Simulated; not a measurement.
Level of theory: DFT PBE, scalar-relativistic, plane waves, PAW. Settings: cutoff 420 eV, Γ-centred meshes spaced at most about 0.3 Å⁻¹, and about 0.25 Å⁻¹ or finer for metals (2π included), Gaussian smearing. No spin polarisation.

Energies over the elements count from the elements' standard structures at the same level, with no fitted energy shifts.

All energies are static (0 K, no zero-point motion). The comparison covers the computed candidates alone.

A search for TiB2 gave 9 distinct relaxed structures, 1 of them from databases. Coordination counts B atoms around Ti (those within 1.25 times the shortest such distance or 1.15 times the sum of covalent radii).

Problem. Which structure of TiB2 came out lowest?

Solution. The one with the AlB2 type, space group P6/mmm (No. 191), reached from: a cell as deposited in COD. It has a = 3.032 Å, c = 3.224 Å, 8.6 Å³/atom, no gap on the mesh. Ti is surrounded by 12 B at 2.38 Å; B has 3 B at 1.75 Å and 6 Ti at 2.38 Å. Its energy over the elements is −1.07 eV/atom. It is a structure that the Crystallography Open Database (COD) lists.

```cif
data_structure
_symmetry_space_group_name_H-M 'P6/mmm'
_symmetry_Int_Tables_number 191
_cell_length_a 3.0317
_cell_length_b 3.0317
_cell_length_c 3.2244
_cell_angle_alpha 90.000
_cell_angle_beta 90.000
_cell_angle_gamma 120.000
_cell_volume 25.67
loop_
_atom_site_label
_atom_site_type_symbol
_atom_site_symmetry_multiplicity
_atom_site_Wyckoff_symbol
_atom_site_fract_x
_atom_site_fract_y
_atom_site_fract_z
_atom_site_occupancy
Ti1 Ti 1 a 0.00000 0.00000 0.00000 1
B1 B 2 d 0.33333 0.66667 0.50000 1
```

Problem. How much higher is the P4_2/mmc structure with 10.6 Å³/atom and coordination Ti 8 (reached from: random cell with space group P4_2)?

Solution. 0.96 eV/atom. It has no gap on its mesh. It holds B–B chains (shortest 1.56 Å).

Problem. How much higher is the Fm-3m structure with 11.0 Å³/atom and coordination Ti 8 (reached from: random cell)?

Solution. 1.72 eV/atom. It has the fluorite type. It has no gap on its mesh.

Some candidate types were left out of the draw beforehand, so a known form may be missing.
